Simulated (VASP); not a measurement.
# ZnO (Cmmm) in VASP: reference runs

How does ZnO come out in PBE? The cell is run as given and disturbed.

Everything below comes from runs of VASP 6.6.1. Logs are shortened: lines on timing, memory, paths and dates and some standing lists are left out, and cuts for length are marked.

## (1) The structure

It takes space group Cmmm (No. 65, orthorhombic). The conventional cell has a = 2.866 Å, b = 7.054 Å, c = 2.838 Å, α = 90.00°, β = 90.00°, γ = 90.00°. Zn (site symmetry mmm) is surrounded by 4 O at 2.02 Å. Around O (site symmetry mmm) lie 4 Zn at 2.02 Å.

The cell was built by a generator and needn't be a form met in nature.

## (2) Single point, PBE

File INCAR:

```
SYSTEM = ZnO
ALGO     = Normal         ! electronic algorithm
EDIFF    = 1E-7           ! SCF threshold, eV
ENCUT    = 520            ! plane-wave cutoff, eV
GGA      = PE             ! functional
ISIF     = 2              ! what is computed and relaxed
ISMEAR   = -1             ! smearing method
LASPH    = .True.         ! aspherical terms in the spheres
LCHARG   = .False.        ! write CHGCAR
LREAL    = .False.        ! projectors in reciprocal space
LWAVE    = .False.        ! write WAVECAR
NBANDS   = 16             ! bands
NELM     = 100            ! most SCF steps
PREC     = Accurate       ! precision mode
SIGMA    = 0.05           ! smearing width, eV
```

File KPOINTS:

```
k-points
0
Gamma
  10 10 9
  0 0 0
```

File POSCAR:

```
ZnO
1.0
    1.4332300000     -3.5270800000      0.0000000000
    1.4332300000      3.5270800000      0.0000000000
    0.0000000000      0.0000000000      2.8384900000
Zn O
1 1
Direct
    0.0000000000      0.0000000000      0.0000000000
    0.5000000000      0.5000000000      0.5000000000
```

Potentials or basis: VASP PAW PBE potentials, release 64 (Zn, O).

Launch:

```console
$ cat potpaw_PBE.64/Zn/POTCAR potpaw_PBE.64/O/POTCAR > POTCAR
$ mpirun -np 1 vasp_std > vasp.out
```

OUTCAR:

```text
SYSTEM = ZnO
   EDIFF = 1E-7
   ENCUT = 520
   GGA = PE
   ISIF = 2
   ISMEAR = -1
   LASPH = .True.
   LREAL = .False.
   NELM = 100
   PREC = Accurate

 ion  position               nearest neighbor table
   1  0.000  0.000  0.000-   2 2.02   2 2.02   2 2.02   2 2.02
   2  0.500  0.500  0.500-   1 2.02   1 2.02   1 2.02   1 2.02

  LATTYP: Found a base centered orthorhombic cell.
 ALAT       =     2.8664600000
 B/A-ratio  =     2.4609309043
 C/A-ratio  =     0.9902423198

  Lattice vectors:

 A1 = (   1.4332300000,  -3.5270800000,   0.0000000000)
 A2 = (   1.4332300000,   3.5270800000,   0.0000000000)
 A3 = (   0.0000000000,   0.0000000000,   2.8384900000)

Analysis of symmetry for initial positions (statically):
=====================================================================
 Subroutine PRICEL returns:
 Original cell was already a primitive cell.

 Routine SETGRP: Setting up the symmetry group for a
 base centered orthorhombic supercell.

 Subroutine GETGRP returns: Found  8 space group operations
 (whereof  8 operations were pure point group operations)
 out of a pool of  8 trial point group operations.

The static configuration has the point symmetry D_2h.

Analysis of symmetry for dynamics (positions and initial velocities):
=====================================================================
 Subroutine PRICEL returns:
 Original cell was already a primitive cell.

 Routine SETGRP: Setting up the symmetry group for a
 base centered orthorhombic supercell.

 Subroutine GETGRP returns: Found  8 space group operations
 (whereof  8 operations were pure point group operations)
 out of a pool of  8 trial point group operations.

The dynamic configuration has the point symmetry D_2h.

 Subroutine INISYM returns: Found  8 space group operations
 (whereof  8 operations are pure point group operations),
 and found     1 'primitive' translations

----------------------------------------------------------------------------------------

                                     Primitive cell

  volume of cell :      28.6978

  direct lattice vectors                    reciprocal lattice vectors
     1.433230000 -3.527080000  0.000000000     0.348862360 -0.141760323  0.000000000
     1.433230000  3.527080000  0.000000000     0.348862360  0.141760323  0.000000000
     0.000000000  0.000000000  2.838490000     0.000000000  0.000000000  0.352299990

  length of vectors
     3.807156624  3.807156624  2.838490000     0.376564650  0.376564650  0.352299990

  position of ions in fractional coordinates (direct lattice)
     0.000000000  0.000000000  0.000000000
     0.500000000  0.500000000  0.500000000

  ion indices of the primitive-cell ions
   primitive index   ion index
                 1           1
                 2           2

----------------------------------------------------------------------------------------

 KPOINTS: k-points

Automatic generation of k-mesh.
 Grid dimensions read from file:
 generate k-points for:   10   10    9

 Generating k-lattice:

  Cartesian coordinates                     Fractional coordinates (reciprocal lattice)
     0.034886236 -0.014176032  0.000000000     0.100000000  0.000000000  0.000000000
     0.034886236  0.014176032  0.000000000     0.000000000  0.100000000  0.000000000
     0.000000000  0.000000000  0.039144443     0.000000000  0.000000000  0.111111111

  Length of vectors
     0.037656465  0.037656465  0.039144443

  Shift w.r.t. Gamma in fractional coordinates (k-lattice)
     0.000000000  0.000000000  0.000000000

 Subroutine IBZKPT returns following result:
 ===========================================

 Found    155 irreducible k-points:

 Following reciprocal coordinates:
            Coordinates               Weight
  0.000000  0.000000  0.000000      1.000000
  0.100000 -0.000000  0.000000      4.000000
  0.200000 -0.000000  0.000000      4.000000
  0.300000 -0.000000  0.000000      4.000000
  0.400000  0.000000  0.000000      4.000000
  0.500000 -0.000000  0.000000      2.000000
[... 16 lines left out ...]
  0.300000  0.300000  0.000000      2.000000
  0.400000  0.300000  0.000000      4.000000
 [... further k-points ...]
   k-points           NKPTS =    155   k-points in BZ     NKDIM =    155   number of bands    NBANDS=     16
   number of dos      NEDOS =    301   number of ions     NIONS =      2
   total plane-waves  NPLWV =  18816
   dimension x,y,z NGX =    28 NGY =   28 NGZ =   24
   dimension x,y,z NGXF=    56 NGYF=   56 NGZF=   48
   ions per type =               1   1
   NGX,Y,Z   is equivalent  to a cutoff of  12.23, 12.23, 14.06 a.u.
   NGXF,Y,Z  is equivalent  to a cutoff of  24.45, 24.45, 28.11 a.u.
 SYSTEM =  ZnO
   PREC   = accura    normal or accurate (medium, high low for compatibility)
   ISTART =      0    job   : 0-new  1-cont  2-samecut
   ICHARG =      2    charge: 1-file 2-atom 10-const
   ISPIN  =      1    spin polarized calculation?
   LNONCOLLINEAR =      F non collinear calculations
   LSORBIT =      F    spin-orbit coupling
   LASPH  =      T    aspherical Exc in radial PAW
   ENCUT  =  520.0 eV  38.22 Ry    6.18 a.u.   7.08  7.08  5.28*2*pi/ulx,y,z
   NELM   =    100;   NELMIN=  2; NELMDL= -5     # of ELM steps
   EDIFF  = 0.1E-06   stopping-criterion for ELM
   LREAL  =      F    real-space projection
   EDIFFG = 0.1E-05   stopping-criterion for IOM
   NSW    =      0    number of steps for IOM
   IBRION =     -1    ionic relax: 0-MD 1-quasi-New 2-CG
   NFREE  =      0    steps in history (QN), initial steepest desc. (CG)
   ISIF   =      2    stress and relaxation
   ISYM   =      2    0-nonsym 1-usesym 2-fastsym
   POTIM  = 0.5000    time-step for ionic-motion
   TEBEG  =    0.0;   TEEND  =   0.0 temperature during run
   PSTRESS=    0.0 pullay stress
   NELECT =      18.0000    total number of electrons
   NUPDOWN=      -1.0000    fix difference up-down
   EMIN   =  10.00;   EMAX   =-10.00  energy-range for DOS
   EFERMI =   0.00;   METHOD = LEGACY
   ISMEAR =    -1;   SIGMA  =   0.05  broadening in eV -4-tet -1-fermi 0-gaus
   EFERMI_NEDOS =   21; number of points for ismear=-14 and -15
   IALGO  =     38    algorithm
   IMIX   =      4    mixing-type and parameters
     AMIX     =   0.40;   BMIX     =  1.00
     AMIX_MAG =   1.60;   BMIX_MAG =  1.00
  volume/ion in A,a.u.               =      14.35        96.83
  Fermi-wavevector in a.u.,A,eV,Ry     =   1.401359  2.648185 26.719226  1.963808
  Thomas-Fermi vector in A             =   2.524228
   LORBIT       =      0    0 simple, 1 ext, 2 COOP (PROOUT), +10 PAW based schemes
   GGA     = PE    functional components
   LHFCALC =     F    Hartree Fock is set to
   AEXX    =    0.0000 exact exchange contribution
   IVDW    =     0    specifies the selected vdW correction
   LEPSILON=     F    determine dielectric tensor
   LRPA    =     F    only Hartree local field effects (RPA)
 non-spin polarized calculation
  energy-cutoff  :      520.00
  volume of cell :       28.70
 maximum number of plane-waves:       786
   NGX = 15   NGY = 15   NGZ = 11

 number of electron      18.0000015 magnetization

 Free energy of the ion-electron system (eV)
  ---------------------------------------------------
  ext. energy  EPLUGINS =         0.00000000
  ---------------------------------------------------
  free energy    TOTEN  =        -8.18822174 eV

  energy without entropy =       -8.18726525  energy(sigma->0) =       -8.18774350

 E-fermi :   1.0369     XC(G=0):  -9.7758

 val. band max:        1.0320390286   @ k =  -0.1000   0.1000   0.0000
 cond. band min:       1.4789291768   @ k =   0.1000  -0.0000   0.0000
 fundamental gap:      0.4468901482
 Fermi energy:         1.0368562052

 k-point     1 :       0.0000    0.0000    0.0000
  band No.  band energies     occupation
      1     -17.6526      2.00000
      2      -5.1873      2.00000
      3      -5.0256      2.00000
      4      -4.7349      2.00000
      5      -4.6901      2.00000
      6      -4.4742      2.00000
[... 8 lines left out ...]
     15      18.8920      0.00000
     16      19.9700      0.00000

 k-point     2 :       0.1000   -0.0000    0.0000
  band No.  band energies     occupation
      1     -17.5746      2.00000
      2      -5.2330      2.00000
      3      -5.0106      2.00000
      4      -4.8120      2.00000
      5      -4.6887      2.00000
      6      -4.6804      2.00000
[... 8 lines left out ...]
     15      17.6371      0.00000
     16      19.8685      0.00000

 k-point     3 :       0.2000   -0.0000    0.0000
  band No.  band energies     occupation
      1     -17.3608      2.00000
      2      -5.5138      2.00000
      3      -5.1027      2.00000
      4      -5.0371      2.00000
      5      -4.9040      2.00000
      6      -4.6833      2.00000
[... 8 lines left out ...]
     15      17.2343      0.00000
     16      20.2049      0.00000

 k-point     4 :       0.3000   -0.0000    0.0000
  band No.  band energies     occupation
      1     -17.0746      2.00000
      2      -6.1333      2.00000
      3      -5.4996      2.00000
      4      -5.2390      2.00000
      5      -4.8070      2.00000
      6      -4.6772      2.00000
[... 8 lines left out ...]
     15      16.6401      0.00000
     16      21.3305      0.00000

 k-point     5 :       0.4000    0.0000    0.0000
  band No.  band energies     occupation
      1     -16.8207      2.00000
      2      -6.7502      2.00000
      3      -5.7646      2.00000
      4      -5.3919      2.00000
      5      -4.7165      2.00000
      6      -4.6721      2.00000
[... 8 lines left out ...]
     15      17.0377      0.00000
     16      22.5589      0.00000

 k-point     6 :       0.5000   -0.0000    0.0000
  band No.  band energies     occupation
      1     -16.7176      2.00000
      2      -6.9975      2.00000
      3      -5.8567      2.00000
      4      -5.4469      2.00000
      5      -4.6812      2.00000
      6      -4.6702      2.00000
[... 8 lines left out ...]
     15      17.7083      0.00000
     16      22.5633      0.00000
[... 267 lines left out ...]
 k-point    21 :      -0.3000    0.2000    0.0000
  band No.  band energies     occupation
      1     -17.5257      2.00000
      2      -5.2259      2.00000
      3      -4.9648      2.00000
      4      -4.7842      2.00000
      5      -4.7022      2.00000
      6      -4.6788      2.00000
[... 8 lines left out ...]
     15      18.0484      0.00000
     16      20.4154      0.00000

 k-point    22 :      -0.2000    0.2000    0.0000
  band No.  band energies     occupation
      1     -17.6159      2.00000
      2      -5.1847      2.00000
      3      -4.9630      2.00000
      4      -4.7224      2.00000
      5      -4.6996      2.00000
      6      -4.4749      2.00000
[... 8 lines left out ...]
     15      18.0851      0.00000
     16      20.2001      0.00000

 k-point    23 :       0.3000    0.3000    0.0000
  band No.  band energies     occupation
      1     -16.7952      2.00000
      2      -6.7562      2.00000
      3      -5.7630      2.00000
      4      -5.4123      2.00000
      5      -4.6932      2.00000
      6      -4.6776      2.00000
[... 8 lines left out ...]
     15      16.8221      0.00000
     16      21.8444      0.00000

 k-point    24 :       0.4000    0.3000    0.0000
  band No.  band energies     occupation
      1     -17.0201      2.00000
      2      -6.1502      2.00000
      3      -5.4965      2.00000
      4      -5.3005      2.00000
      5      -4.7403      2.00000
      6      -4.6893      2.00000
[... 8 lines left out ...]
     15      18.5606      0.00000
     16      20.7854      0.00000

 [... further k-points ...]

------------------------ aborting loop because EDIFF is reached ----------------------------------------

  FORCE on cell =-STRESS in cart. coord.  units (eV):
  Direction    XX          YY          ZZ          XY          YZ          ZX
  --------------------------------------------------------------------------------------
  -------------------------------------------------------------------------------------
  Total        0.2408467     -0.0099201      0.2377019      0.0000000      0.0000000      0.0000000
  in kB       13.4462959     -0.5538331     13.2707236      0.0000000      0.0000000      0.0000000
  external PRESSURE =       8.7210621 kB  Pullay stress =       0.0000000 kB

 VOLUME and BASIS-vectors are now :
 -----------------------------------------------------------------------------
  energy-cutoff  :      520.00
  volume of cell :       28.70
      direct lattice vectors                 reciprocal lattice vectors
     1.433230000 -3.527080000  0.000000000     0.348862360 -0.141760323  0.000000000
     1.433230000  3.527080000  0.000000000     0.348862360  0.141760323  0.000000000
     0.000000000  0.000000000  2.838490000     0.000000000  0.000000000  0.352299990

 POSITION                                       TOTAL-FORCE (eV/Angst)
 -----------------------------------------------------------------------------------
      0.00000      0.00000      0.00000        -0.000000      0.000000      0.000000
      1.43323      0.00000      1.41925         0.000000      0.000000      0.000000
 -----------------------------------------------------------------------------------
    total drift:                                0.000000      0.000000      0.000000

  FREE ENERGIE OF THE ION-ELECTRON SYSTEM (eV)
  ---------------------------------------------------
  free  energy   TOTEN  =        -8.1882217394 eV

  energy  without entropy=       -8.1872652534  energy(sigma->0) =       -8.18774350
```

It took 27 s on 1 thread of Intel Xeon 6975P-C (Granite Rapids), shared host; peak memory 0.2 GiB.

What came out:

```
Free energy            : -8.1882 eV
Pressure               : 0.9 GPa
Band gap on the k mesh : none (metal or under the smearing width)
```

Stress tensor (GPa, compression positive):
```
 1.34  0.00  0.00
 0.00 -0.06  0.00
 0.00  0.00  1.33
```

[end of part 1 of 2]
